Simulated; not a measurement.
Theory: DFT PBE, scalar-relativistic, plane waves, PAW. Cutoff 420 eV, Γ-centred 12×12×8 mesh (4-atom cell), Gaussian smearing of 0.10 eV, no spin polarisation.

Energies over the elements count from the elements' standard structures at the same level, with no fitted energy shifts. The references include black phosphorus.

Q: Suggest a trial structure for a tetragonal metal with formula ZrP, with a formation energy near −0.33 eV/atom and about 25 Å³ per atom, in a cell of 4 atoms. Its symmetry should be P4_2/mmc (No. 131).

A: ZrP, space group P4_2/mmc (No. 131). Zr has 4 P at 2.58 Å; P is surrounded by 4 Zr at 2.58 Å.

Space group P4_2/mmc (No. 131). a = 3.708 Å, b = 3.708 Å, c = 7.156 Å, α = 90.00°, β = 90.00°, γ = 90.00°
```json
{"atom": "Zr", "site": "2c", "symmetry": "mmm.", "x": "0.0000", "y": "0.5000", "z": "0.0000"}
{"atom": "P", "site": "2f", "symmetry": "-4m2", "x": "0.5000", "y": "0.5000", "z": "0.2500"}
```

- Volume per atom: 24.60 Å³
- Density: 4.12 g/cm³
- Formation energy: −0.33 eV/atom
- Gap on the 12×12×8 mesh of the 4-atom cell: 0 eV (a metal)

It was reached by relaxing an invented guess, and it needn't be the stable form of this composition. The answer needn't be unique; the calculation gave this one.

The reference form of P is held partly by dispersion forces, which this level lacks. Symmetry constrained the relaxation, so the result can be a saddle point.

Wall times with 4 atoms in the input, where recorded: PBE single point (2 runs), 3.1 to 16 s each; PBE cell relaxation (3 runs), 17 to 78 s each. They ran on one thread of Arm Neoverse V2. Launch command: `dft run input.yaml --threads 1 --pin off --max-ram 2048MiB --backend cpu --events-out ev --progress --plain --runs-dir out`. Each time covers all that its run computed. The hosts were shared with other jobs. The program was a development build.
